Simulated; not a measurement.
All numbers below come from DFT PBE, scalar-relativistic, plane waves, PAW. Cutoff 420 eV, Γ-centred meshes of about 0.25 Å⁻¹ or finer for metals and 0.3 Å⁻¹ for insulators (2π included), Gaussian smearing. No spin polarisation.

These are static total energies at zero pressure.

Two forms of BiN were relaxed alike.

A. Space group Fm-3m (No. 225), cubic, a = 5.145 Å. Bi has 6 N at 2.57 Å; around N lie 6 Bi at 2.57 Å.

B. Space group I4/mmm (No. 139), tetragonal, a = 3.508 Å, c = 14.144 Å. Bi is surrounded by 1 N at 2.20 Å and 4 N at 2.52 Å; around N lie 1 Bi at 2.20 Å and 4 Bi at 2.52 Å.

Question: Which form is favoured at zero pressure, and by what margin per atom?

Answer: B is lower, by 120 meV/atom. A has the rock salt type, space group Fm-3m (No. 225), 17.0 Å³/atom and a gap of 0.17 eV on its mesh; B has space group I4/mmm (No. 139), 21.8 Å³/atom and a gap of 0.90 eV. Counting N atoms around Bi (those within 1.25 times the shortest such distance or 1.15 times the sum of covalent radii; a plus sign parts nearer from farther groups), A has Bi 6 and B has Bi 1+4. Even the lower one lies +0.68 eV/atom against the reference forms of the elements (uncorrected), so neither is stable at this level. Both come from trial cells of a structure search, whose lowest cell (P4/mmm, 42.4 Å³/atom) lies 0.46 eV/atom below the lower of the two.

No dispersion correction is applied, so the spacing and binding between layers, chains or molecules are poorly described (I4/mmm), and this can change margins and order among such cells. These runs have no spin–orbit coupling, which can matter for Bi. Kohn–Sham gaps at this level usually fall short of measured ones. The missing spin–orbit coupling can work the other way here. Small gaps are read on the mesh alone, and bands can cross between its points. Cells relaxed within their symmetry can be saddle points. Some types were kept out of the candidates beforehand, so the set may lack a known form.

Cost: 3 of the runs behind this (PBE cell relaxation; inputs of 2 to 8 atoms) took 8.9 s to 1.9 min of wall time each, on one thread of Arm Neoverse V1. Launch command: `dft run input.yaml --threads 1 --pin off --max-ram 2560MiB --backend cpu --events-out ev --progress --plain --runs-dir out`. The hosts were shared, so the times are rough. The program was a development build.
